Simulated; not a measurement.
input.yaml

```yaml
crystal:
  lattice:
    - [-2.1999784191, 2.1999784191, 1.2011882168]
    - [2.1999784191, -2.1999784191, 1.2011882168]
    - [2.1999784191, 2.1999784191, -1.2011882168]
  atoms:
    - { symbol: Co, position: [0.0, 0.0, 0.0], spin: 1.7 }
    - { symbol: Co, position: [0.75, 0.25, 0.5], spin: -1.7 }
hamiltonian:
  xc: rpbe
  pseudopotentials:
    kind: paw
    paw:
      Co: "pseudopotentials/Co.paw"
basis:
  ecutwfc: 420
  fft_grid_basis: typed
kpoints:
  mp_grid: { grid: [15, 15, 10], shift: [0, 0, 0] }
magnetization:
  spin_polarized: true
scf:
  occupations: { method: fermi_dirac, width: 0.05 }
relax:
  max_steps: 60
  f_tol: 0.01
  cell: {}
```

Terminal output

```
Warning: crystal.symmetry: narrowed to the stabiliser of the k-point mesh — unitary ops 8 → 2; excluded 6 operations that carry a point of the 15×15×10 mesh (shift [0, 0, 0]) off the mesh (the run samples exactly the mesh kpoints.mp_grid names, as under crystal.symmetry.detect: false, and its converged state has the mesh's symmetry, not the crystal's; ε∞, the Born charges and the force constants of a linear response (`dielectric:` by the response, `phonons.method: dfpt`) are averaged over those of the crystal's operations that the state keeps within a tolerance, where `mesh_tensors`, `unaveraged_element` or `gamma_mean_max_change_ev_ang2` stands beside them; a row that `dielectric.field_direction` solves alone is averaged likewise, with nothing beside; a Γ-centred mesh of equal divisions is mapped onto itself by every operation and keeps the whole group, as does a half-shifted one under kpoints.further_shifts: images)
Engine: dft, x86_64-unknown-linux-gnu
Pseudopotentials: kind: paw
Pseudopotential: Co, paw, valence charge 17, recommended cutoff 420 eV (normal) 
Functional definition: RPBE
  parameter kappa = 0.804
  parameter beta = 0.06672455060314922
  exchange = rpbe_x(kappa = kappa, mu = beta*pi^2/3)
  correlation = pbe_c(beta = beta)
Crystal: 2 atoms, lattice volume = 23.255 Å³
Basis set: ecut = 420 eV, 453 PW (Γ), exchange–correlation on 48×48×48 points (8 copies of the dense FFT grid, shifted against one another)
Bands: 23, of which v1, the nominal top of the filled ones, is band 17 counted from 1 (16 counted from 0)
Symmetry: 2 space group operations
k-points: 608 of 2250 (time reversal used)
Non-local potential: Co, projectors of the file, l = 0: 3, l = 1: 2, l = 2: 3, l = 3: 1
PAW form: soft (Blöchl's): semilocal exchange-correlation on the pseudo side does not see the compensation charge
PAW frozen core: Co, regenerated for the run's functional, and the local potential with it (the file was generated under x = pbe(κ = 0.804, μ = 0.2195149727645171), c = pbe(β = 0.06672455060314922))
PAW one-centre angular grid: Co, 590 points (default); XC on 64 Gauss nodes
Initial density: superposition of atomic densities (chi_scale 0.1, normalization cell)
Starting moments: Σ|m| = 3.4 μB on 2 of 2 sites
Initial wavefunctions: pseudopotential atomic-orbital guess
Functional: x = rpbe, c = pbe(β = 0.06672455060314922)
SCF iter   1: F=—  HF=-10259.123001 eV  |F-HF|=—  |Δ(HF+E_count)|=         —  Δρ=5.03e-2 (↑5.03e-2 ↓5.03e-2)  dr2=1.22e0  dr2_m=4.35e-2  M=0.000 μB ∫|m|=3.097 μB  β_m=0.30  ethr=3.10e-3  ⟨swp⟩=5.5  Hψ=106987  notcnv=0  defer=16
Mixer restart at iter 1: flushing history
SCF iter   2: F=—  HF=-10258.927965 eV  |F-HF|=—  |Δ(HF+E_count)|=   1.95e-1  Δρ=1.58e-2 (↑1.58e-2 ↓1.58e-2)  dr2=5.69e-2  dr2_m=2.98e-2  M=0.000 μB ∫|m|=3.035 μB  β_m=0.34  ethr=3.10e-3  ⟨swp⟩=2.0  Hψ=43514  notcnv=0  defer=140
SCF iter   3: F=—  HF=-10259.698183 eV  |F-HF|=—  |Δ(HF+E_count)|=         —  Δρ=5.68e-2 (↑5.68e-2 ↓5.68e-2)  dr2=2.13e-2  dr2_m=6.76e-1  M=-0.000 μB ∫|m|=2.313 μB  β_m=0.34  ethr=1.67e-4  ⟨swp⟩=2.6  Hψ=43452  notcnv=0  defer=140
Mixer restart at iter 3: flushing history
SCF iter   4: F=—  HF=-10260.080243 eV  |F-HF|=—  |Δ(HF+E_count)|=   3.82e-1  Δρ=4.90e-2 (↑4.90e-2 ↓4.90e-2)  dr2=1.58e-2  dr2_m=5.05e-1  M=0.000 μB ∫|m|=2.158 μB  β_m=0.35  ethr=6.27e-5  ⟨swp⟩=2.1  Hψ=46740  notcnv=0  defer=140
SCF iter   5: F=—  HF=-10260.520530 eV  |F-HF|=—  |Δ(HF+E_count)|=   4.40e-1  Δρ=2.51e-2 (↑2.50e-2 ↓2.51e-2)  dr2=7.18e-3  dr2_m=1.31e-1  M=-0.000 μB ∫|m|=1.724 μB  β_m=0.61  ethr=4.66e-5  ⟨swp⟩=2.5  Hψ=59771  notcnv=0  defer=140
...
the starting moments were not kept: 1 of 2 ended reversed and 1 kept their direction, counting a site from 0.1 μB. The largest reversed, site 0 (counted from 0, in the order of the report's site_moments_mub), started with +1.7 μB and closes at -1.7e0 μB in its sphere. The starting moments cancel, and the net magnetisation is 3.4e0 μB in size, over 0.1 of its absolute magnetisation of 3.6e0 μB.
SCF 11 converged in 11 iterations: F = -10261.500837 eV  dr2 = 6.82e-8
relax step  11: F+E_penalty+E_count = -10261.50083706 eV  Δ(F+E_penalty+E_count) = -4.169e-2 eV  max|allowed force component| = 5.191e-3 eV/Å  Δτ_max = 0.0107 Å  P = -1.396 GPa  Ω = 21.699 Å³  energy of the carried Pulay correction = +1.730e-3 eV  (11 SCF iters, dr2 threshold 2.00e-7 eV, accepted)
Crystal: 2 atoms, lattice volume = 22.083 Å³
iter 1 solved again at ethr=2.33e-5 eV; its pass at ethr=3.10e-3 eV (dr2=7.93e-3 eV) is discarded
SCF iter   1: F=—  HF=-10261.458150 eV  |F-HF|=—  |Δ(HF+E_count)|=         —  Δρ=2.10e-2 (↑2.10e-2 ↓2.00e-2)  dr2=8.16e-3  dr2_m=8.12e-2  M=-3.419 μB ∫|m|=3.715 μB  β_m=0.30  ethr=2.33e-5  ⟨swp⟩=2.0  Hψ=211326  notcnv=0
SCF iter   2: F=—  HF=-10261.472309 eV  |F-HF|=—  |Δ(HF+E_count)|=   1.42e-2  Δρ=1.51e-2 (↑1.51e-2 ↓1.37e-2)  dr2=1.38e-3  dr2_m=4.14e-2  M=-3.418 μB ∫|m|=3.713 μB  β_m=0.59  ethr=2.33e-5  ⟨swp⟩=2.5  Hψ=49887  notcnv=0
Step cancelled. What follows is not a result of the run: it is the report of the last solve that finished, which converged after 11 SCF iterations.
Magnetization: -3.3644 μB (15.3178 up, 18.6822 down)
Absolute magnetization: 3.6705 μB (∫|ρ↑−ρ↓|, with the PAW one-centre terms)
Spin contamination: 0.0582 ħ² per cell (⟨S²⟩ above its minimum at these occupations)
Per-site moments (μB) at R_I (Å): [(-1.7499558049733992, 0.9480812294674645), (-1.7498856591934155, 0.9480812294674645)]
Free energy (F): -10261.500837 eV
Harris-Foulkes:  -10261.500837 eV  (|F-HF|=6.11e-8)
Internal energy: -10261.477529 eV  (E = F + TS)
E sigma→0 (E₀):  -10261.489183 eV
Entropy (-TS):   -0.023308 eV (-11.654 meV/atom)
Fermi energy:    19.033179 eV
--- Per-component energies (eV) ---
  E_band       = -485.782565
  E_kinetic    = 908.350140
  E_local      = -5696.724696  (includes V_loc(G=0)·N_el)
  E_nonlocal   = 913.124371
  E_hartree    = 2393.152905
  E_xc         = -318.300128
  E_vxc        = -410.119209  (∫ρ·V_xc dr)
  E_paw        = -3045.433693  (= ΣΔE_a)
  E_vpaw       = -986.714335  (= ΣTr[D̂ρ^β])
  E_aug_tail   = -0.000675  (compensation charges beyond the density's cutoff)
  E_ewald      = -5415.553114
  E_core_change = -0.092639  (= ΣΔE_core)
  E_smearing   = -0.023308  (= −TS)
  E_closure    = 0.000000  (closes the sum)
  Σ components = -10261.500837   (vs F -10261.500837, Δ=0.00e0)
--- Forces (eV/Å), atoms counted from 1 ---
  atom   1  Co    -0.00518885     0.00518885    -0.00000000
  atom   2  Co     0.00519217    -0.00519217     0.00000000
  max |Σ_I F_I| component: 3.32e-6 eV/Å
--- Stress (GPa, compression-positive) ---
       -2.077023      -3.427181       1.990292
       -3.427181      -2.077023       1.990292
        1.990290       1.990290      -0.594949
  P = ⅓ Tr σ = -1.5830 GPa (-15.830 kbar)
--- Band table (eV; the first three rows and the last of 1216) ---
  k-point 0 ↑: bands = ["-75.3201", "-75.2226", "-38.7932", "-38.4841", "-38.3744", "-38.3687", "-38.3544", "-38.2836", "9.8031", "14.7906", "17.2841", "17.5198", "17.6395", "18.5310", "18.5793", "18.7907", "19.1924", "19.4827", "19.7169", "20.1646", "27.5523", "36.9682", "42.3662"]
  k-point 1 ↑: bands = ["-75.3178", "-75.2255", "-38.7813", "-38.4822", "-38.3810", "-38.3696", "-38.3509", "-38.2943", "9.9187", "14.7385", "17.2409", "17.4712", "17.7189", "18.4950", "18.5436", "18.7975", "19.1567", "19.3482", "19.5593", "20.1664", "28.1593", "37.1016", "42.1009"]
  k-point 2 ↑: bands = ["-75.3068", "-75.2257", "-38.7423", "-38.4764", "-38.3938", "-38.3754", "-38.3459", "-38.3194", "10.2639", "14.5440", "17.1962", "17.3673", "17.8766", "18.2888", "18.3418", "18.8384", "18.8572", "19.0813", "19.6621", "20.1595", "29.7153", "37.4793", "41.3472"]
  k-point 607 ↓: bands = ["-77.3754", "-77.3753", "-40.7951", "-40.7951", "-40.5320", "-40.5319", "-40.4359", "-40.4359", "13.6813", "13.6813", "15.1056", "15.1056", "17.0930", "17.0931", "17.7550", "17.7550", "18.0025", "18.0025", "19.0860", "19.0860", "25.5887", "25.5887", "37.1939"]
End of that report.
Error: SIGTERM received: cancelled by the caller after 2 completed SCF iterations
```

The calculation hadn't finished when its time ran out.

Cost: the RPBE relaxation behind this (2 atoms in its input) was stopped at its time limit after 27 min of wall time on 2 threads (processor not recorded). The program was a development build.
